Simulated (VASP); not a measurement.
# Cr (P6/mmm) in VASP: a series of runs

The runs below take Cr through single point, with r2SCAN.

All numbers are computed with VASP 6.6.1; they aren't measurements. Logs are shortened: lines on timing, memory, paths and dates and some standing lists are left out, and cuts for length are marked.

## Step 1: Starting point

It takes space group P6/mmm (No. 191, hexagonal). The conventional cell has a = 2.542 Å, b = 2.542 Å, c = 2.376 Å, α = 90.00°, β = 90.00°, γ = 120.00°. Cr (site symmetry 6/mmm) is surrounded by 8 Cr at 2.38 to 2.54 Å.

The cell was built by a generator and needn't be a form met in nature.

## Step 2: Single point, r2SCAN, collinear spin, typed start

POSCAR reads:

```
Cr
1.0
    2.5424558388      0.0000000000      0.0000000000
   -1.2712279194      2.2018313444      0.0000000000
    0.0000000000      0.0000000000      2.3756071744
Cr
1
Direct
    0.0000000000      0.0000000000      0.0000000000
```

INCAR.step1 reads:

```
  PREC = Accurate
  ENCUT = 520
  ISMEAR = 0
  SIGMA = 0.1
  LREAL = False
  LASPH = True
  NELM = 150
  ISPIN = 2
  MAGMOM = 3
  LMAXMIX = 4
  NBANDS = 16
  GGA = PE
  ALGO = Normal
  EDIFF = 1E-4
  LWAVE = True
  LCHARG = False
```

INCAR.step2 reads:

```
  PREC = Accurate
  ENCUT = 520
  EDIFF = 1E-6
  ISMEAR = 0
  SIGMA = 0.1
  LREAL = False
  LASPH = True
  NELM = 150
  ALGO = Normal
  ISIF = 2
  LWAVE = False
  LCHARG = True
  ISPIN = 2
  MAGMOM = 3
  LORBIT = 11
  LMAXMIX = 4
  METAGGA = R2SCAN
  LMIXTAU = True
  LELF = True
  LVHAR = True
  NBANDS = 16
  ISTART = 1
```

KPOINTS reads:

```
regular mesh
0
Gamma
  9 9 8
```

Potentials or basis: VASP PAW PBE potentials, release 64 (Cr_pv).

Run with:

```console
$ cat potpaw_PBE.64/Cr_pv/POTCAR > POTCAR
$ cp INCAR.step1 INCAR
$ mpirun -np 1 vasp_std > vasp.out
$ cp INCAR.step2 INCAR
$ mpirun -np 1 vasp_std > vasp.out
```

OUTCAR:

```text
PREC = Accurate
   ENCUT = 520
   EDIFF = 1E-6
   ISMEAR = 0
   LREAL = False
   LASPH = True
   NELM = 150
   ISIF = 2
   ISPIN = 2
   LORBIT = 11
   METAGGA = R2SCAN
   ISTART = 1

 ion  position               nearest neighbor table
   1  0.000  0.000  0.000-

  LATTYP: Found a hexagonal cell.
 ALAT       =     2.5424558388
 C/A-ratio  =     0.9343750000

  Lattice vectors:

 A1 = (   2.5424558388,   0.0000000000,   0.0000000000)
 A2 = (  -1.2712279194,   2.2018313444,   0.0000000000)
 A3 = (   0.0000000000,   0.0000000000,   2.3756071744)

Analysis of symmetry for initial positions (statically):
=====================================================================
 Subroutine PRICEL returns:
 Original cell was already a primitive cell.

 Routine SETGRP: Setting up the symmetry group for a
 hexagonal supercell.

 Subroutine GETGRP returns: Found 24 space group operations
 (whereof 24 operations were pure point group operations)
 out of a pool of 24 trial point group operations.

The static configuration has the point symmetry D_6h.

Analysis of symmetry for dynamics (positions and initial velocities):
=====================================================================
 Subroutine PRICEL returns:
 Original cell was already a primitive cell.

 Routine SETGRP: Setting up the symmetry group for a
 hexagonal supercell.

 Subroutine GETGRP returns: Found 24 space group operations
 (whereof 24 operations were pure point group operations)
 out of a pool of 24 trial point group operations.

The dynamic configuration has the point symmetry D_6h.

Analysis of structural, dynamic, and magnetic symmetry:
=====================================================================
 Subroutine PRICEL returns:
 Original cell was already a primitive cell.

 Routine SETGRP: Setting up the symmetry group for a
 hexagonal supercell.

 Subroutine GETGRP returns: Found 24 space group operations
 (whereof 24 operations were pure point group operations)
 out of a pool of 24 trial point group operations.

The overall configuration has the point symmetry D_6h.

 Subroutine INISYM returns: Found 24 space group operations
 (whereof 24 operations are pure point group operations),
 and found     1 'primitive' translations

----------------------------------------------------------------------------------------

                                     Primitive cell

  volume of cell :      13.2988

[... 101 lines left out ...]
   ISMEAR =     0;   SIGMA  =   0.10  broadening in eV -4-tet -1-fermi 0-gaus
   EFERMI_NEDOS =   21; number of points for ismear=-14 and -15
   IALGO  =     38    algorithm
   IMIX   =      4    mixing-type and parameters
     AMIX     =   0.40;   BMIX     =  1.00
     AMIX_MAG =   1.60;   BMIX_MAG =  1.00
  volume/ion in A,a.u.               =      13.30        89.74
  Fermi-wavevector in a.u.,A,eV,Ry     =   1.581969  2.989487 34.050279  2.502625
  Thomas-Fermi vector in A             =   2.681963
   LORBIT       =     11    0 simple, 1 ext, 2 COOP (PROOUT), +10 PAW based schemes
   METAGGA = R2SCAN    functional components
   LHFCALC =     F    Hartree Fock is set to
   AEXX    =    0.0000 exact exchange contribution
   IVDW    =     0    specifies the selected vdW correction
   LEPSILON=     F    determine dielectric tensor
   LRPA    =     F    only Hartree local field effects (RPA)
 spin polarized calculation
 Gauss-broadening in eV      SIGMA  =   0.10
  energy-cutoff  :      520.00
  volume of cell :       13.30
 maximum number of plane-waves:       381
 NGX is ok and might be reduce to    20
   NGX =  9   NGY =  9   NGZ =  9

 number of electron      12.0000014 magnetization       0.0020799

 Free energy of the ion-electron system (eV)
  ---------------------------------------------------
  ext. energy  EPLUGINS =         0.00000000
  ---------------------------------------------------
  free energy    TOTEN  =       -13.93371780 eV

  energy without entropy =      -13.92838368  energy(sigma->0) =      -13.93105074

 E-fermi :   9.0812     XC(G=0): -13.9673

 val. band max:        9.0426261231   @ k =   0.3333   0.3333   0.2500
 cond. band min:       9.0982479870   @ k =   0.3333   0.1111   0.3750
 fundamental gap:      0.0556218639
 Fermi energy:         9.0812493862

 spin component 1

 k-point     1 :       0.0000    0.0000    0.0000
  band No.  band energies     occupation
      1     -35.1653      1.00000
      2     -35.1653      1.00000
      3     -35.1532      1.00000
      4       1.3071      1.00000
      5       5.8129      1.00000
      6       8.5959      1.00000
[... 435 lines left out ...]
      5       7.0526      1.00000
      6       7.3748      1.00000
[... 8 lines left out ...]
     15      39.8499      0.00000
     16      43.0129      0.00000

 [... further k-points ...]

 spin component 2

 k-point     1 :       0.0000    0.0000    0.0000
  band No.  band energies     occupation
      1     -35.1624      1.00000
      2     -35.1623      1.00000
      3     -35.1494      1.00000
      4       1.3067      1.00000
      5       5.8136      1.00000
      6       8.5981      1.00000
[... 435 lines left out ...]
      5       7.0535      1.00000
      6       7.3759      1.00000
[... 8 lines left out ...]
     15      39.8520      0.00000
     16      43.0148      0.00000

 [... further k-points ...]

------------------------ aborting loop because EDIFF is reached ----------------------------------------

  FORCE on cell =-STRESS in cart. coord.  units (eV):
  Direction    XX          YY          ZZ          XY          YZ          ZX
  --------------------------------------------------------------------------------------
  -------------------------------------------------------------------------------------
  Total       -1.4061711     -1.4061711     -1.2658128      0.0000000      0.0000000      0.0000000
  in kB     -169.4090658   -169.4090658   -152.4993438      0.0000000      0.0000000      0.0000000
  external PRESSURE =    -163.7724918 kB  Pullay stress =       0.0000000 kB

 VOLUME and BASIS-vectors are now :
 -----------------------------------------------------------------------------
  energy-cutoff  :      520.00
  volume of cell :       13.30
      direct lattice vectors                 reciprocal lattice vectors
     2.542455839  0.000000000  0.000000000     0.393320499  0.227083696  0.000000000
    -1.271227919  2.201831344  0.000000000     0.000000000  0.454167392  0.000000000
     0.000000000  0.000000000  2.375607174     0.000000000  0.000000000  0.420945016

 POSITION                                       TOTAL-FORCE (eV/Angst)
 -----------------------------------------------------------------------------------
      0.00000      0.00000      0.00000        -0.000000      0.000000      0.000000
 -----------------------------------------------------------------------------------
    total drift:                               -0.000000      0.000000     -0.000000

  FREE ENERGIE OF THE ION-ELECTRON SYSTEM (eV)
  ---------------------------------------------------
  free  energy   TOTEN  =       -13.9337177957 eV

  energy  without entropy=      -13.9283836788  energy(sigma->0) =      -13.93105074

 total charge

# of ion       s       p       d       tot
------------------------------------------
    1        0.661   6.317   4.161  11.138

 magnetization (x)

# of ion       s       p       d       tot
------------------------------------------
    1        0.000  -0.000   0.002   0.002
```

Wall time 60 s (1 thread of Intel Xeon Platinum 8259CL at 2.50GHz (Skylake/Cascade Lake), shared host); peak memory 0.14 GiB.

Results:

- Free energy: -13.9337 eV
- Pressure: -16.4 GPa
- Band gap on the k mesh: none (metal or under the smearing width)
- Net moment: 0.00 μB per cell
- Valence electrons inside the program's atomic spheres: Cr 11.14

Levels at points of the mesh, in eV from the Fermi level:
Spin up:
| k point | band 3 | band 4 | band 5 | band 6 | band 7 | band 8 | band 9 | band 10 |
| --- | --- | --- | --- | --- | --- | --- | --- | --- |
| (0.00, 0.00, 0.00) | -44.23 | -7.77 | -3.27 | -0.49 | -0.49 | 2.58 | 2.58 | 3.50 |
| (0.00, 0.00, 0.50) | -44.17 | -3.42 | -0.98 | 0.03 | 0.03 | 0.82 | 0.82 | 3.45 |
Spin down:
| k point | band 4 | band 5 | band 6 | band 7 | band 8 | band 9 |
| --- | --- | --- | --- | --- | --- | --- |
| (0.00, 0.00, 0.00) | -7.77 | -3.27 | -0.48 | -0.48 | 2.58 | 2.58 |
| (0.00, 0.00, 0.50) | -3.42 | -0.98 | 0.03 | 0.03 | 0.82 | 0.82 |

Caveat: the starting moments collapsed, and a magnetic state may lie lower; so large a pressure means that the cell lies far from this level's equilibrium, or that cutoff or potentials fall short; the potentials were made for another functional, which shifts forces and pressure.

## Step 3: Single point, r2SCAN

This run uses another cell than the first one, of 12.00 Å³/atom, 0.903 times its volume.

POSCAR reads:

```
Cr
1.0
    2.4800723434      0.0000000000      0.0000000000
   -1.2400361717      2.1478056526      0.0000000000
    0.0000000000      0.0000000000      2.2537205069
Cr
1
Direct
    0.0000000000      0.0000000000      0.0000000000
```

INCAR.step1 reads:

```
SYSTEM = Cr
PREC = Accurate
ENCUT = 520
ISMEAR = 0
SIGMA = 0.1
LREAL = .False.
LASPH = .True.
NELM = 100
NBANDS = 12
GGA = PE
ALGO = Normal
EDIFF = 1E-4
LWAVE = .True.
LCHARG = .False.
```

INCAR.step2 reads:

```
SYSTEM = Cr
PREC = Accurate
ENCUT = 520
EDIFF = 1E-6
ISMEAR = 0
SIGMA = 0.1
LREAL = .False.
LASPH = .True.
NELM = 100
ALGO = Normal
ISIF = 2
LWAVE = .False.
LCHARG = .False.
METAGGA = R2SCAN
LMIXTAU = .True.
NBANDS = 12
ISTART = 1
```

KPOINTS reads:

```
regular mesh
0
Gamma
  27 27 24
  0 0 0
```

Potentials or basis: VASP PAW PBE potentials, release 64 (Cr_pv).

Run with:

```console
$ cat potpaw_PBE.64/Cr_pv/POTCAR > POTCAR
$ cp INCAR.step1 INCAR
$ mpirun -np 1 vasp_std > vasp.out
$ cp INCAR.step2 INCAR
$ mpirun -np 1 vasp_std > vasp.out
```

OUTCAR:

```text
SYSTEM = Cr
   PREC = Accurate
   ENCUT = 520
   EDIFF = 1E-6
   ISMEAR = 0
   LREAL = .False.
   LASPH = .True.
   NELM = 100
   ISIF = 2
   METAGGA = R2SCAN
   ISTART = 1

 ion  position               nearest neighbor table
   1  0.000  0.000  0.000-

  LATTYP: Found a hexagonal cell.
 ALAT       =     2.4800723434
 C/A-ratio  =     0.9087317605

  Lattice vectors:

 A1 = (   2.4800723434,   0.0000000000,   0.0000000000)
 A2 = (  -1.2400361717,   2.1478056526,   0.0000000000)
[... 541 lines left out ...]

 [... further k-points ...]

------------------------ aborting loop because EDIFF is reached ----------------------------------------

  FORCE on cell =-STRESS in cart. coord.  units (eV):
  Direction    XX          YY          ZZ          XY          YZ          ZX
  --------------------------------------------------------------------------------------
  -------------------------------------------------------------------------------------
  Total        0.0605917      0.0605917      0.0960797      0.0000000     -0.0000000      0.0000000
  in kB        8.0865763      8.0865763     12.8228015      0.0000000     -0.0000000      0.0000000
  external PRESSURE =       9.6653180 kB  Pullay stress =       0.0000000 kB

 VOLUME and BASIS-vectors are now :
 -----------------------------------------------------------------------------
  energy-cutoff  :      520.00
  volume of cell :       12.00
      direct lattice vectors                 reciprocal lattice vectors
     2.480072343  0.000000000  0.000000000     0.403214044  0.232795737  0.000000000
    -1.240036172  2.147805653  0.000000000     0.000000000  0.465591474  0.000000000
     0.000000000  0.000000000  2.253720507     0.000000000  0.000000000  0.443710743

 POSITION                                       TOTAL-FORCE (eV/Angst)
 -----------------------------------------------------------------------------------
      0.00000      0.00000      0.00000        -0.000000      0.000000      0.000000
 -----------------------------------------------------------------------------------
    total drift:                                0.000000      0.000000      0.000000

  FREE ENERGIE OF THE ION-ELECTRON SYSTEM (eV)
  ---------------------------------------------------
  free  energy   TOTEN  =       -14.0095525415 eV

  energy  without entropy=      -14.0044935929  energy(sigma->0) =      -14.00702307
```

Wall time 5.8 min (1 thread of Intel Xeon Platinum 8259CL at 2.50GHz (Skylake/Cascade Lake), shared host); peak memory 0.24 GiB.

What came out:

| Property | Result |
| --- | --- |
| Free energy | -14.0096 eV |
| Pressure | 1.0 GPa |
| Band gap on the k mesh | none (metal or under the smearing width) |

Stress tensor (GPa, compression positive):
```
0.81 0.00 0.00
0.00 0.81 0.00
0.00 0.00 1.28
```

Caveat: the PAW data sets were made with another functional, which shifts forces and pressure a little; the run has no spin polarisation.
